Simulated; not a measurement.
Level of theory: DFT PBE, scalar-relativistic, plane waves, PAW. All cells share a 420 eV cutoff and Γ-centred k meshes spaced about 0.3 Å⁻¹ or finer (0.25 for metals, 2π included). No spin polarisation.

Relaxed structures of Cs2Zr2Ru, with energies over the first row. Coordination counts all near atoms (those within 1.25 times the shortest distance at each site; a plus sign parts nearer from farther groups; a slash parts the counts of unlike sites).

| # | form | sites | V (Å³/atom) | coordination | ΔE (meV/atom) |
| --- | --- | --- | --- | --- | --- |
| 1 | P4mm | Cs 1b, 1a; Zr 2c; Ru 1b | 46.6 | Cs 8+1/4+8, Zr 2+4, Ru 4 | 0 |
| 2 | P6/mmm | Cs 2e; Zr 2c; Ru 1a | 50.2 | Cs 1, Zr 6, Ru 6 | 57 |

A further structure, relaxed alike:

```cif
data_structure
_symmetry_space_group_name_H-M 'P-3m1'
_symmetry_Int_Tables_number 164
_cell_length_a 4.2242
_cell_length_b 4.2242
_cell_length_c 13.5901
_cell_angle_alpha 90.000
_cell_angle_beta 90.000
_cell_angle_gamma 120.000
_cell_volume 210.01
loop_
_atom_site_label
_atom_site_type_symbol
_atom_site_symmetry_multiplicity
_atom_site_Wyckoff_symbol
_atom_site_fract_x
_atom_site_fract_y
_atom_site_fract_z
_atom_site_occupancy
Cs1 Cs 2 d 0.33333 0.66667 0.67703 1
Zr1 Zr 2 d 0.33333 0.66667 0.07736 1
Ru1 Ru 1 a 0.00000 0.00000 0.00000 1
```

Question: Place it among the others.

Answer: It is the lowest, 170 meV/atom below row 1, with space group P-3m1 (No. 164) and 42.0 Å³/atom. Counting all near atoms, this cell has Cs 9+3, Zr 3+3, Ru 6 and row 1 has Cs 8+1/4+8, Zr 2+4, Ru 4. Around Cs lie 3 Zr at 4.13 Å and 6 Cs at 4.22 Å; Zr has 3 Ru at 2.66 Å, 3 Zr at 3.22 Å and 3 Cs at 4.13 Å; Ru has 6 Zr at 2.66 Å.

Even the lowest cell shown lies +0.28 eV/atom against the elements' standard structures at this level. A magnetic state wasn't ruled out in cells without spin, among them P6/mmm. Trial moments fell under 0.15 μB along the way in P-3m1 and P6/mmm; another start might hold them. The further cell has imaginary phonons (to 38i cm⁻¹ on its k mesh, which matters in a metal), so it may be a saddle point. A kick in its own cell came back all the same. Other cells relaxed within their symmetry can be saddle points. Some candidate types were left out of the draw beforehand, so a known form may be missing.

Wall-clock times, where recorded: PBE single point (2 runs, 5 atoms), 36 to 72 s each on one thread; PBE cell relaxation (3 runs, 5 atoms), 50 s to 3.5 min each on one thread; PBE phonon run, 12 min on 3 threads. They ran on Arm Neoverse V2. Launch command of the longest: `dft run input.yaml --threads 3 --pin off --max-ram 7680MiB --backend cpu --events-out ev --progress --plain --runs-dir out`. Each time covers all that its run computed. The hosts were shared, and the program was a development build.
